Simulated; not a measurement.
# Notes on Cs₂PtI₂Cl₄

```
CELL_PARAMETERS angstrom
-4.11184 4.09840 4.65630
3.99195 -3.98339 4.44346
4.15151 4.02307 -4.55209
ATOMIC_POSITIONS crystal
I 0.32288 0.35197 0.98933
I 0.62488 0.65543 0.01185
Cl 0.21306 0.21408 0.40710
Cl 0.19426 0.78850 0.99039
Cl 0.79545 0.79778 0.60876
Cl 0.81467 0.19787 0.98926
Cs 0.72067 0.21581 0.46526
Cs 0.25760 0.76148 0.48002
Pt 0.98122 0.97752 0.99818
```

Method: PBE, no spin polarisation; PAW, plane waves to 420 eV, 3×3×3 (shifted by 0, 0.5, 0.5 steps) mesh, fermi-dirac occupations (width 0.1 eV), atoms fixed.

Q: What is the character of the valence top and the conduction bottom?

A: Within 0.7 eV of the edges, the states project mainly on Pt d (35 %), Cl p (32 %) and I p (30 %) below the gap and on I p (59 %), Pt d (17 %) and Cl p (16 %) above it.

Q: Is it stable against the elements?

A: -1.06 eV an atom against the elements' usual phases (free molecules for gases, crystals otherwise, with no correction for O₂ or N₂), so it is bound against them; other compounds may still compete. Relaxing would lower it.

Q: Which element gives electrons and which takes them?

A: Bader charges in e: Cs +0.86, Pt +0.54, I -0.07, Cl -0.56 to -0.51. In the mean Cs gives up most and Cl takes most.

Q: What does the stress say?

A: The pressure is 2.6 GPa (compression positive), so with the atoms held at these fractions the cell would first expand; the forces are large, so a full relaxation may end otherwise. The principal stresses 1.7, 2.4, 3.6 GPa differ, so its shape would change too.

Q: Metal or insulator? Give the gap.

A: The gap on the k mesh is 1.61 eV; the mesh may miss the band edges, so the true gap of this level can be smaller.

Origin: a cell with some sites substituted, so it need not be a known compound. Caveats: an odd or shifted mesh can miss the band edges, so this level's true gap may be smaller; no spin-orbit coupling, which can shift this gap by tenths of an eV; atoms or cell far from equilibrium.

Run time: the run behind this (9 atoms in its input) took 2.6 min (wall time) on 2 threads (processor not recorded). Launch command: `dft run input.yaml --threads 2 --pin off --max-ram 2560MiB --backend cpu --events-out ev --progress --plain --runs-dir out`. The program was a development build.
